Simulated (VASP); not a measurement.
BaF$_{2}$ in VASP 6.6.1, single-point calculation

INCAR

```
LREAL = .FALSE.
LWAVE = .FALSE.
NSW = 0
EDIFF = 1E-7
SIGMA = 0.6
LCHARG = .FALSE.
ENCUT = 520
LASPH = .TRUE.
ISIF = 2
PREC = Accurate
NELM = 93
ISMEAR = 1
IBRION = -1
NBANDS = 19
GGA = PE
```

KPOINTS

```
KPOINTS created by Atomic Simulation Environment
0
Gamma
8 8 8
0 0 0
```

POSCAR

```
Ba F
 1.0000000000000000
     0.0000000000000000    3.0971637719783525    3.0971637719783525
     3.0971637719783525    0.0000000000000000    3.0971637719783525
     3.0971637719783525    3.0971637719783525    0.0000000000000000
 Ba  F
   1   2
Cartesian
  0.0000000000000000 -0.0000000000000000 -0.0000000000000000
  1.5485818859891760  1.5485818859891760  1.5485818859891760
  4.6457456579675283  4.6457456579675283  4.6457456579675283
```

The recommended PBE PAW datasets give the neutral cell 24 valence electrons.

Command

```
mpirun -np 1 vasp_std
```

OSZICAR

```
N       E                     dE             d eps       ncg     rms          rms(c)
DAV:   1     0.147765706625E+03    0.14777E+03   -0.13193E+04  1102   0.118E+03
DAV:   2    -0.111376650330E+02   -0.15890E+03   -0.15402E+03  1346   0.261E+02
DAV:   3    -0.186415511834E+02   -0.75039E+01   -0.74669E+01  1406   0.580E+01
DAV:   4    -0.187645378069E+02   -0.12299E+00   -0.12284E+00  1314   0.719E+00
DAV:   5    -0.187675784359E+02   -0.30406E-02   -0.30405E-02  1345   0.909E-01    0.860E+00
DAV:   6    -0.169871903703E+02    0.17804E+01   -0.76895E+00  1153   0.214E+01    0.427E+00
DAV:   7    -0.169805585659E+02    0.66318E-02   -0.28330E-01  1206   0.408E+00    0.221E+00
DAV:   8    -0.169984209283E+02   -0.17862E-01   -0.62315E-02  1125   0.264E+00    0.307E-01
DAV:   9    -0.170045162983E+02   -0.60954E-02   -0.10999E-02  1216   0.734E-01    0.137E-01
DAV:  10    -0.170075252953E+02   -0.30090E-02   -0.30918E-03  1153   0.359E-01    0.350E-02
DAV:  11    -0.170075328839E+02   -0.75887E-05   -0.16658E-04  1307   0.101E-01    0.221E-02
DAV:  12    -0.170075488973E+02   -0.16013E-04   -0.53186E-05  1153   0.498E-02    0.279E-03
DAV:  13    -0.170075492919E+02   -0.39459E-06   -0.66639E-07  1267   0.658E-03    0.163E-03
DAV:  14    -0.170075498261E+02   -0.53421E-06   -0.21260E-07  1119   0.344E-03    0.243E-04
DAV:  15    -0.170075499033E+02   -0.77201E-07   -0.17607E-08  1014   0.855E-04
   1 F= -.17007550E+02 E0= -.17060781E+02  d E =0.159692E+00
```

Standard output (part)

```
POSCAR found type information on POSCAR BaF
 POSCAR found :  2 types and       3 ions
 LDA part: xc-table for (Slater+PW92), standard interpolation
 POSCAR, INCAR and KPOINTS ok, starting setup
 WAVECAR not read
 entering main loop
```

It converged. Results: gap between bands v and c on the k mesh 6.78 eV; least direct gap on the k mesh 6.86 eV; pressure 2.3 GPa. Band v is the last that the valence electrons fill when counted band by band, and c is the next.

Task: Find the fault in these files.

Result: Smearing far too wide. On sound settings PBE gives a gap of 6.77 eV on its mesh and a pressure of 2.5 GPa for the intended cell. This run's energy (σ→0) differs from it by 15 meV an atom.

Time and hardware: the VASP run behind this (3 atoms in its input) took 31 s (wall time) on one MPI rank of Intel Xeon Platinum 8488C. The host was shared with other jobs.
